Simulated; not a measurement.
BeSnSb2 as one 4-atom ordering (P3m1) on the wurtzite lattice at its r2SCAN geometry, run at 2 levels of theory. (Calculated; spin-unpolarised; the phase may be known or hypothetical.)

The LDA input:
```yaml
crystal:
  lattice:
    - [4.2762319292, 0.0, 0.0]
    - [-2.1381159646, 3.7033254832, 0.0]
    - [0.0, 0.0, 7.1630085415]
  atoms:
    - { symbol: Be, position: [0.3333333333, 0.6666666667, -0.0240960664] }
    - { symbol: Sn, position: [0.6666666667, 0.3333333333, 0.5247372243] }
    - { symbol: Sb, position: [0.3333333333, 0.6666666667, 0.3341820263] }
    - { symbol: Sb, position: [0.6666666667, 0.3333333333, 0.9151768158] }
kpoints:
  mp_grid: { grid: [12, 12, 4] }
  band_path:
    path:
      - [0.0, 0.0, 0.0]
      - [0.5, 0.0, 0.0]
      - [0.3333333333, 0.3333333333, 0.0]
      - [0.0, 0.0, 0.5]
      - [0.5, 0.0, 0.5]
      - [0.3333333333, 0.3333333333, 0.5]
      - [0.0, 0.3333333333, 0.25]
    npoints: 1
hamiltonian:
  xc: lda
scf:
  occupations: { method: fermi_dirac, width: 0.02 }
  n_extra_bands: 5
output:
  forces: true
  stress: true
  eigenvalues: true
```

Main results, then, where recorded, the levels near the gap in eV from the Fermi energy (columns number the bands from 0), one row a point of the path (Γ, M, K, A, L, H, (0, 1/3, 1/4)):
```
Crystal: 4 atoms, lattice volume = 113.435 Å³
Symmetry: 6 space group operations
Space group: P3m1 (ITA 156)
```
```
Basis set: ecut = 420 eV, 2225 PW (Γ)
Bands: 28, of which v1, the nominal top of the filled ones, is band 23 counted from 1 (22 counted from 0)
k-points: 69 of 576 (time reversal used)
Free energy (F): -18638.941921 eV
Internal energy: -18638.941305 eV  (E = F + TS)
E sigma→0 (E₀):  -18638.941613 eV
Entropy (-TS):   -0.000616 eV (-0.154 meV/atom)
Fermi energy:    7.528924 eV
--- Forces (eV/Å), atoms counted from 1 ---
  atom   1  Be      0.00000      0.00000      0.01854
  atom   2  Sn      0.00000      0.00000    -0.03007
  atom   3  Sb      0.00000      0.00000    -0.08357
  atom   4  Sb      0.00000      0.00000      0.09513
--- Stress (GPa, compression-positive) ---
       -2.437403       0.000000       0.000000
        0.000000      -2.437403       0.000000
        0.000000       0.000000      -2.544847
  P = ⅓ Tr σ = -2.4732 GPa (-24.732 kbar)
```
```tsv
band_20	band_21	band_22	band_23	band_24	band_25
-0.743	-0.195	0.178	0.178	2.101	2.101
-2.703	-2.618	-1.040	0.525	2.367	2.830
-3.535	-2.805	-2.526	1.007	2.947	3.978
-0.976	-0.425	-0.425	0.929	2.085	2.576
-2.372	-2.141	-1.667	0.144	0.828	2.271
-3.215	-2.020	-1.498	0.221	1.685	2.474
-2.314	-1.531	-1.089	-0.016	2.328	2.613
```

LDA gives no gap: the lowest nominally empty band dips 0.19 eV below the top of the last filled one (its bottom at k = (0, 1/3, 1/4), the top at Γ), so the cell is a metal or semimetal at this level.

HSE06. Against the first input these blocks differ (the band path and keys that only write files left aside):
```yaml
kpoints:
  mp_grid: { grid: [6, 6, 4] }
hamiltonian:
  xc: hse06
```

```
Basis set: ecut = 420 eV, 2225 PW (Γ)
Bands: 28, of which v1, the nominal top of the filled ones, is band 23 counted from 1 (22 counted from 0)
k-points: 24 of 144 (time reversal used)
Exchange kernel: α = 0.2500, screened, ω = 0.2079 Å⁻¹, Wigner–Seitz truncation, v(0) = 1046.8761 eV·Å³, q-mesh 6×6×4
hybrid outer 1: dexx = +1.265e-2 eV, tail = 7.64e-5 eV
hybrid outer 2: dexx = +9.659e-7 eV, tail = 1.44e-8 eV, Δε = 3.04e-3 eV, ΔF = 1.85e-3 eV/Å
Free energy (F): -19098.559662 eV
Internal energy: -19098.559532 eV  (E = F + TS)
E sigma→0 (E₀):  -19098.559597 eV
Entropy (-TS):   -0.000131 eV (-0.033 meV/atom)
Fermi energy:    7.790695 eV
--- Forces (eV/Å), atoms counted from 1 ---
  atom   1  Be      0.00000      0.00000    -0.02348
  atom   2  Sn      0.00000      0.00000    -0.04890
  atom   3  Sb      0.00000      0.00000      0.06227
  atom   4  Sb      0.00000      0.00000      0.01007
--- Stress (GPa, compression-positive) ---
       -0.590685       0.000000       0.000000
        0.000000      -0.590685       0.000000
        0.000000       0.000000      -0.654498
  P = ⅓ Tr σ = -0.6120 GPa (-6.120 kbar)
```
```tsv
band_20	band_21	band_22	band_23	band_24	band_25
-0.771	-0.071	-0.071	0.057	2.413	2.413
-3.241	-3.030	-1.415	0.793	2.778	3.229
-4.056	-3.299	-3.036	1.240	3.541	4.638
-1.324	-0.738	-0.738	1.310	2.485	2.914
-2.865	-2.540	-2.106	0.385	1.092	2.595
-3.778	-2.412	-1.886	0.534	2.036	2.847
-2.806	-1.883	-1.462	0.258	2.666	3.000
```

The HSE06 gap is direct at Γ: 0.13 eV. With the atoms held, the mean pressure is -0.6 GPa (compression positive). The stress of a hybrid is loosely converged here.

Small level splittings and stresses of the hybrids carry the error of their coarser meshes.

Totals of different functionals can't be compared.

Spin-orbit coupling is left out, which matters wherever the heavy atoms make up the band edges.

Where bands overlap, v1 and c1 are numbered by the electron count and aren't everywhere filled or empty.

Timing: 5 timed runs behind this (inputs of 4 atoms) needed 16 s to 5.3 min of wall time each (median 31 s), on 2 threads of Arm Neoverse V1. For example: LDA single point, 16 s; r2SCAN relaxation, 61 s; HSE06 single point, 5.3 min. Launch command: `dft run input.yaml --threads 2 --pin off --max-ram 2211MiB --backend cpu --events-out ev --progress --plain --runs-dir out`. Each time covers all that its run computed. The hosts were shared, so the times are rough. The program was a development build.
